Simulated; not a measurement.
As, A15: geometry optimisation

All numbers below come from an electronic-structure code, DFT, BLYP, plane waves (420 eV) with PAW, scalar-relativistic. The PAW files were generated under PBE, with cores re-solved for the functional.

k-point mesh 5×5×5, Fermi-Dirac smearing 0.1 eV, no spin polarisation. Cell and atoms relax.

Starting structure:

```yaml
crystal:
  lattice:
    - [5.2705306221, 0.0, 0.0]
    - [0.0, 5.2705306221, 0.0]
    - [0.0, 0.0, 5.2705306221]
  atoms:
    - { symbol: As, position: [0.0, 0.0, 0.0] }
    - { symbol: As, position: [0.5, 0.5, 0.5] }
    - { symbol: As, position: [0.25, 0.0, 0.5] }
    - { symbol: As, position: [0.75, 0.0, 0.5] }
    - { symbol: As, position: [0.5, 0.25, 0.0] }
    - { symbol: As, position: [0.5, 0.75, 0.0] }
    - { symbol: As, position: [0.0, 0.5, 0.25] }
    - { symbol: As, position: [0.0, 0.5, 0.75] }
hamiltonian:
  xc: blyp
  pseudopotentials:
    kind: paw
    paw:
      As: "pseudopotentials/As.paw"
basis:
  ecutwfc: 420
  fft_grid_basis: typed
kpoints:
  mp_grid: { grid: [5, 5, 5], shift: [0, 0, 0] }
magnetization:
  spin_polarized: false
scf:
  occupations: { method: fermi_dirac, width: 0.1 }
relax:
  max_steps: 60
  f_tol: 0.01
  cell: {}
```

Question: What cell does the relaxation end in?

Answer: Pm-3n with a = 5.582 Å; 21.74 Å³ per atom against 18.30 at the start (18.8 %).

Question: How much energy does the relaxation gain?

Answer: 137.2 meV per atom.

The BLYP relaxation behind this (8 atoms in its input) took 10 s on 4 threads of Arm Neoverse V2, with a peak memory of 0.6 GiB. Command: `dft run input.yaml --threads 4 --pin off --max-ram 8192MiB --backend cpu --events-out ev --progress --plain --runs-dir out`. The host was shared with other jobs. The program was a development build.
